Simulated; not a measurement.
Computed with DFT PBE, scalar-relativistic, plane waves, PAW. All cells share a 420 eV cutoff and Γ-centred k meshes spaced at most about 0.3 Å⁻¹ (about 0.25 or finer for metals, 2π included). No spin polarisation in the final relaxations.

Temperature and zero-point effects are left out. All come from trial cells, and lower structures may exist.

Question: These unrelaxed guesses for LaBe are each relaxed within their symmetry. Order them by the energy at which they end, lowest first.
A.

```
La Be
1.0
     0.00000    2.69833    2.69833
     2.69833    0.00000    2.69833
     2.69833    2.69833    0.00000
La Be
1 1
Direct
  0.00000 0.00000 0.00000
  0.50000 0.50000 0.50000
```

B.

```
La Be
1.0
     3.45378    0.00000    0.00000
     0.00000    3.45378    0.00000
     0.00000    0.00000    3.45378
La Be
1 1
Direct
  0.50000 0.50000 0.50000
  0.00000 0.00000 0.00000
```

C.

```
La Be
1.0
     3.76951    0.00000    0.00000
    -1.88475    3.26449    0.00000
     0.00000    0.00000    5.05514
La Be
2 2
Direct
  0.33333 0.66667 0.25000
  0.66667 0.33333 0.75000
  0.00000 0.00000 0.00000
  0.00000 0.00000 0.50000
```

Answer: C (ends in P6_3/mmc, 0 meV/atom), B (ends in Pm-3m, caesium chloride type, 130 meV/atom), A (ends in Fm-3m, rock salt type, 0.57 eV/atom). Even the lowest end lies +0.11 eV/atom against the elements.

A magnetic state wasn't ruled out in cells without spin, among them Fm-3m. Cells relaxed within their symmetry can be saddle points. Some candidate types were left out of the draw beforehand, so a known form may be missing.

Cost: 3 of the runs behind this (PBE cell relaxation; inputs of 2 to 4 atoms) needed 11 to 58 s of wall time each, on one thread of Arm Neoverse V2. Launch command: `dft run input.yaml --threads 1 --pin off --max-ram 2560MiB --backend cpu --events-out ev --progress --plain --runs-dir out`. The hosts were shared, and the program was a development build.
